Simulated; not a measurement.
A series in volume per atom on RhO2

Equation of state of a cubic crystal from periodic Kohn-Sham density functional theory without spin; pressure corrected for the finite basis. The results are calculated, by a development build.

Cell of the first row (space group Fm-3m, No. 225):
```
RhO2
1.0
      0.0000     2.3877     2.3877
      2.3877     0.0000     2.3877
      2.3877     2.3877     0.0000
Rh O
1 2
Direct
  0.00000 0.00000 0.00000
  0.25000 0.25000 0.25000
  0.75000 0.75000 0.75000
```

Settings of every row: formula RhO2; structure type fluorite; functional r2SCAN; spin treatment none; k mesh 12x12x12; occupation method fermi-dirac; occupation width 0.1 eV; wave cutoff 1050 eV; datasets hand-made PAW; density cutoff ratio 5; xc grid level 2.

Limits: a cubic model structure, not a phase known at ambient conditions; no spin polarisation, a magnetic state may lie lower; the SCF threshold is loose for a stress in some rows.

```
row  volume per atom (Å³)  energy above lowest point (meV/atom)  pressure (GPa)
  1                 9.075                                 28.56          18.399
  2                 9.371                                     5           7.436
  3                 9.667                                     0          -1.757
  4                 9.963                                     ?               ?
  5                10.259                                 34.17         -15.905
```

Question: what energy above lowest point and pressure should row 4 give?

Worked fit of energy above lowest point. Take u = (V_r/V)^(2/3) − 1 with V_r = 9.519 Å³ an atom, which is twice the finite (Eulerian) strain; such expansions in the strain, on which the Birch-Murnaghan equation of state is built, carry the rest volume and the bulk modulus. The shown rows have u = 0.03236, 0.0105, -0.01023, -0.04869. Least squares give energy above lowest point = 0.406 + 244.98 × u + 19279.8 × u² meV/atom; a straight line predicts inner rows, each left out in turn, worse (root mean square 20 against 0.21 meV/atom). The rows lie off it by 0.04, -0.10, 0.08, -0.01 (root mean square 0.067 meV/atom). Its lowest point lies at u = -0.0064, or V = 9.61 Å³ an atom, and the curvature there gives the bulk modulus at fixed shape and fractions, B = (4/9)(1 + u)² E″(u)/V = 282 GPa. The withheld row has u = -0.02994, so the fit gives 0.406 + 244.98 × (-0.02994) + 19279.8 × (-0.02994)² = 10.35 meV/atom.

The calculation gave 10.57 meV/atom. The fit lies 0.22 meV/atom (2.1 % of the value, 0.64 % of the column's range) below it; its largest miss of a shown row is 0.10 meV/atom.

Worked fit of pressure. Take u = (V_r/V)^(2/3) − 1 with V_r = 9.519 Å³ an atom, which is twice the finite (Eulerian) strain; such expansions in the strain, on which the Birch-Murnaghan equation of state is built, carry the rest volume and the bulk modulus. The shown rows have u = 0.03236, 0.0105, -0.01023, -0.04869. Least squares give pressure = 2.6407 + 444.492 × u + 1307.17 × u² GPa; a straight line predicts inner rows, each left out in turn, worse (root mean square 1.3 against 0.032 GPa). The rows lie off it by 0.006, -0.016, 0.013, -0.002 (root mean square 0.011 GPa). The pressure vanishes at u = -0.0060, or V = 9.606 Å³ an atom, and there the bulk modulus at fixed shape and fractions is B = −V dP/dV = (2/3)(1 + u) dP/du = 284 GPa. The withheld row has u = -0.02994, so the fit gives 2.6407 + 444.492 × (-0.02994) + 1307.17 × (-0.02994)² = -9.496 GPa.

The calculation gave -9.459 GPa. The fit lies 0.037 GPa (0.11 % of the column's range) below it; its largest miss of a shown row is 0.016 GPa.
